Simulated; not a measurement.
All numbers below come from an electronic-structure code, DFT PBE, scalar-relativistic, plane waves, PAW. All cells share a 420 eV cutoff and Γ-centred k meshes spaced about 0.3 Å⁻¹ or finer (0.25 for metals, 2π included). No spin polarisation in the final relaxations.

Temperature and zero-point effects are left out. All come from trial cells, and lower structures may exist.

Problem. Order these relaxed structures of PC by energy, lowest first, with the energy over the lowest of them.
1.

```cif
data_structure
_symmetry_space_group_name_H-M 'Pnma'
_symmetry_Int_Tables_number 62
_cell_length_a 7.3416
_cell_length_b 2.8936
_cell_length_c 5.0150
_cell_angle_alpha 90.000
_cell_angle_beta 90.000
_cell_angle_gamma 90.000
_cell_volume 106.54
loop_
_atom_site_label
_atom_site_type_symbol
_atom_site_symmetry_multiplicity
_atom_site_Wyckoff_symbol
_atom_site_fract_x
_atom_site_fract_y
_atom_site_fract_z
_atom_site_occupancy
P1 P 4 c 0.32651 0.25000 0.58313 1
C1 C 4 c 0.72656 0.25000 0.23752 1
```

2.

```cif
data_structure
_symmetry_space_group_name_H-M 'P6_3/mmc'
_symmetry_Int_Tables_number 194
_cell_length_a 2.9316
_cell_length_b 2.9316
_cell_length_c 15.3575
_cell_angle_alpha 90.000
_cell_angle_beta 90.000
_cell_angle_gamma 120.000
_cell_volume 114.31
loop_
_atom_site_label
_atom_site_type_symbol
_atom_site_symmetry_multiplicity
_atom_site_Wyckoff_symbol
_atom_site_fract_x
_atom_site_fract_y
_atom_site_fract_z
_atom_site_occupancy
P1 P 4 e 0.00000 0.00000 0.17439 1
C1 C 4 f 0.66667 0.33333 0.14106 1
```

Solution. 2 (0 meV/atom), 1 (61 meV/atom). Forms: 2 P6_3/mmc; 1 Pnma. Counting C atoms around P (those within 1.25 times the shortest such distance or 1.15 times the sum of covalent radii, 1.27 where that leaves under three): cell 2 has P 3; cell 1 has P 3. Cell 2 holds P–P pairs (shortest 2.32 Å); in cell 1 the shortest P–P distance is 2.89 Å. Even the lowest lies +0.56 eV/atom against the elements.

No dispersion correction is applied, so the spacing and binding between layers, chains or molecules are poorly described (P6_3/mmc, Pnma), and this can change margins and order among such cells. With atoms moved at random, Pnma (by 194 meV/atom) fell into a lower structure. Without a clear test, and held by symmetry: P6_3/mmc. Some structure types and database cells were kept out of the candidates from the start, so a known form may be missing.

Time and hardware: 4 of the runs behind this (inputs of 8 atoms; 1 unconverged or failed) lasted 10 s to 1.7 min of wall time each, on one thread of Intel Xeon Platinum 8488C (Sapphire Rapids). Launch command: `dft run input.yaml --threads 1 --pin off --max-ram 2560MiB --backend cpu --events-out ev --progress --plain --runs-dir out`. The hosts were shared, and the program was a development build.
